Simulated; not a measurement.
A trial cell of YBi2Br, before relaxation:

```
CELL_PARAMETERS angstrom
4.22680 0.00000 0.00000
-2.11340 3.66052 0.00000
0.00000 0.00000 8.85798
ATOMIC_POSITIONS crystal
Y 0.00000 0.00000 0.00000
Bi 0.00000 0.00000 0.72453
Bi 0.00000 0.00000 0.27547
Br 0.00000 0.00000 0.50000
```

Theory: DFT PBE, scalar-relativistic, plane waves, PAW. Cutoff 420 eV, Gaussian smearing, Γ-centred meshes. Cell and atoms relax first on a coarse mesh and then on a finer one. In between, the cell is made exact in the group found at 0.06 Å. In metals the finer mesh still leaves noise of several meV/atom or more. The steps can't lower the symmetry of their start. No spin polarisation.

A guess keeps its type if space group and coordination stay and the shape of the cell changes little (axis ratios within about 15 %, angles within 6°); the volume may change.

Task: Does it keep its structure type, or change into something else?

Result: It doesn't keep its type. The symmetry stays P6/mmm (No. 191). The volume per atom shrinks by 1.6 %, from 34.3 to 33.7 Å³. The shortest distance goes from 1.99 Å (Bi–Br) to 2.89 Å (Bi–Br). The ratio c/a of the conventional cell changes by a factor of 1.60. Counting neighbours within 15 % of an atom's shortest distance, the start has Bi 1, Br 2, Y 2 and the end Bi 2, Br 2, Y 8. In detail, at the end around Y lie 2 Bi at 3.15 Å and 6 Y at 3.59 Å; around Bi lie 1 Br at 2.89 Å, 1 Y at 3.15 Å and 6 Bi at 3.59 Å; around Br lie 2 Bi at 2.89 Å and 6 Br at 3.59 Å.

```yaml
crystal:
  lattice:
    - [3.59132, 0.00000, 0.00000]
    - [-1.79566, 3.11018, 0.00000]
    - [0.00000, 0.00000, 12.07461]
  atoms:
    - { symbol: Y, position: [0.00000, 0.00000, 0.00000] }
    - { symbol: Bi, position: [0.00000, 0.00000, 0.73899] }
    - { symbol: Bi, position: [0.00000, 0.00000, 0.26101] }
    - { symbol: Br, position: [0.00000, 0.00000, 0.50000] }
```

The last run used a 12×12×4 mesh (in the run's order of axes) for its 4-atom cell and Gaussian smearing of 0.10 eV. These runs have no spin–orbit coupling, which can matter for Bi. Symmetry constrained the relaxation, so the result can be a saddle point. Another cell of YBi2Br relaxed alike, in P4/mmm, lies 0.63 eV/atom lower, so this cell isn't the stable form at this level.

Wall times with 4 atoms in the input, where recorded: PBE single point, 4.2 s; PBE cell relaxation (3 runs), 54 s to 3.2 min each. They ran on one thread of Arm Neoverse V1. Launch command: `dft run input.yaml --threads 1 --pin off --max-ram 2560MiB --backend cpu --events-out ev --progress --plain --runs-dir out`. The times give a sense of scale, and aren't a controlled comparison. The hosts were shared, so the times are rough. The program was a development build.
